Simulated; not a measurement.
KF in the NiAs structure, relaxed with r2SCAN: it is hexagonal, P6_3/mmc (No. 194); conventional cell a = 3.660 Å, c = 6.479 Å, 18.79 Å³ an atom. Around K lie 6 F at 2.66 Å; around F lie 6 K at 2.66 Å. The primitive cell holds 4 atoms in 75.16 Å³. The cell comes from a prototype generator: it can be a known phase or a hypothetical one. Spin polarisation is off.

Computed values: PBE gives a gap of 6.20 eV and PBE0 (25 % exact exchange) 8.98 eV; one over PBE's mean ε∞ is 0.500. HSE06 (6×6×4) gives a least gap of 8.21 eV, direct. PBEsol's static dielectric constant, on its own cell and averaged over directions, is 6.4.

Task: Taking the gap as linear in the share of unscreened exchange, estimate the gap of the hybrid whose share is 1/ε∞.

Result: The slope is (8.98 − 6.20)/0.25 = 11.12 eV per unit share, so E_g ≈ 6.20 + 11.12 × 0.500 = 11.76 eV. The run with that share gives 11.85 eV (6×6×4 mesh), +0.09 eV from the straight line.

Task: At what wavelength does absorption set in by HSE06, excitons left aside?

Result: λ = 1239.84 eV nm/E: 151 nm for the least gap. That lies in the ultraviolet, so by this gap the crystal is transparent to visible light.

Task: As a gate dielectric 5 nm thick, what equivalent oxide thickness and capacitance would it have, with 3.9 for amorphous SiO₂?

Result: EOT = t × 3.9/κ = 5 × 3.9/6.4 = 3.05 nm; C/A = ε₀κ/t = 8.854 × 6.4/5 = 11.3 fF/µm². This takes the ideal crystal's mean κ, without interface layers.

The meshes of the hybrids are coarse, so their gaps aren't converged to the digits shown.

Timing: 10 timed runs behind this needed 5.6 s to 4.6 min of wall time each (median 52 s), on 2 threads of Intel Xeon at 2.5 GHz (Skylake/Cascade Lake). For example: PBE band structure (4 atoms), 10 s; PBEsol relaxation (4 atoms), 32 s; PBE relaxation (4 atoms), 46 s; PBEsol phonon run, 64 s; PBE0 single point (4 atoms), 3.4 min; HSE06 single point (4 atoms), 4 min. This isn't a like-for-like benchmark. The hosts were shared with other jobs. The program was a development build.
